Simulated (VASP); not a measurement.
# SnTe: G0W0 on HSE06, by spin-orbit coupling

SnTe, Fm-3m (no. 225), 2 atoms in the cell.

| Spin-orbit coupling | Quasiparticle gap on the mesh (eV) | Gap of the starting point on the mesh (eV) | Quasiparticle gap at the zone centre (eV) | Starting gap at the zone centre (eV) | Correction of the gap between the band edges on the mesh (eV) | Time (s) |
|---|---|---|---|---|---|---|
| no | 1.90 | 1.86 | 6.24 | 6.49 | 0.04 | 245 |
| yes | 1.54 | 1.49 | 5.42 | 5.62 | 0.05 | 1123 |

Limits: row 1: spin-orbit coupling is left out, which can change the gap by several tenths of an eV or more with Te and Sn; the gaps are those between levels on the mesh, so a band edge that lies off it isn't seen; an odd mesh misses the points of the zone boundary, where band edges often lie.

## Input of the first row

INCAR.step1:
```
SYSTEM = SnTe
ALGO     = Normal         ! electronic algorithm
EDIFF    = 1E-5           ! SCF threshold, eV
ENCUT    = 300            ! plane-wave cutoff, eV
GGA      = PE             ! functional
ISMEAR   = 0              ! smearing method
KPAR     = 4            
LASPH    = .TRUE.         ! aspherical terms in the spheres
LCHARG   = .FALSE.        ! write CHGCAR
LREAL    = .FALSE.        ! projectors in reciprocal space
LWAVE    = .TRUE.         ! write WAVECAR
PREC     = Accurate       ! precision mode
SIGMA    = 0.05           ! smearing width, eV
```

INCAR.step2, as INCAR.step1 but for:
```
- ALGO = Normal
- EDIFF = 1E-5
+ ALGO = All
+ EDIFF = 1E-8
+ HFSCREEN = 0.2
+ ISEARCH = 1
+ ISTART = 1
+ LHFCALC = .TRUE.
+ NELM = 150
+ PRECFOCK = Fast
```

INCAR.step3, as INCAR.step2 but for:
```
- ALGO = All
- ISEARCH = 1
- NELM = 150
+ ALGO = Exact
+ LOPTICS = .TRUE.
+ NBANDS = 176
+ NELM = 1
```

INCAR.step4, as INCAR.step3 but for:
```
- ALGO = Exact
- EDIFF = 1E-8
- LOPTICS = .TRUE.
- LWAVE = .TRUE.
- NELM = 1
+ ALGO = EVGW0
+ ENCUTGW = 130
+ LWAVE = .FALSE.
+ NBANDSGW = 14
+ NELMGW = 1
+ NOMEGA = 96
+ OMEGAMAX = 30
```

KPOINTS:
```
k-points
0
Gamma
  3 3 3
```

POSCAR:
```
SnTe
1.0
    0.0000000000      3.1508500000      3.1508500000
    3.1508500000      0.0000000000      3.1508500000
    3.1508500000      3.1508500000      0.0000000000
Te Sn
1 1
Direct
    0.5000000000      0.5000000000      0.5000000000
    0.0000000000      0.0000000000      0.0000000000
```

Commands (each step's output is kept before the next begins):
```
cat potpaw_PBE.64/Te_GW/POTCAR potpaw_PBE.64/Sn_d_GW/POTCAR > POTCAR
cp INCAR.step1 INCAR
mpirun -np 4 vasp_std > vasp.out
cp INCAR.step2 INCAR
mpirun -np 4 vasp_std > vasp.out
cp INCAR.step3 INCAR
mpirun -np 4 vasp_std > vasp.out
cp INCAR.step4 INCAR
mpirun -np 4 vasp_std > vasp.out
```

Changes of the last row against the first:
```
(step 1)
+ LSORBIT = True
+ GGA_COMPAT = False
+ MAGMOM = 0 0 0 0 0 0
(step 2)
+ LSORBIT = True
+ GGA_COMPAT = False
+ MAGMOM = 0 0 0 0 0 0
(step 3)
- NBANDS = 176
+ LSORBIT = True
+ GGA_COMPAT = False
+ MAGMOM = 0 0 0 0 0 0
+ NBANDS = 356
(step 4)
- NBANDS = 176
- NBANDSGW = 14
+ LSORBIT = True
+ GGA_COMPAT = False
+ MAGMOM = 0 0 0 0 0 0
+ NBANDS = 356
+ NBANDSGW = 28
- mpirun -np 4 vasp_std > vasp.out
+ mpirun -np 4 vasp_ncl > vasp.out
```

VASP 6.6.1 took 245 s on 4 cores (AMD EPYC 7R13 (Zen 3)), a shared host.
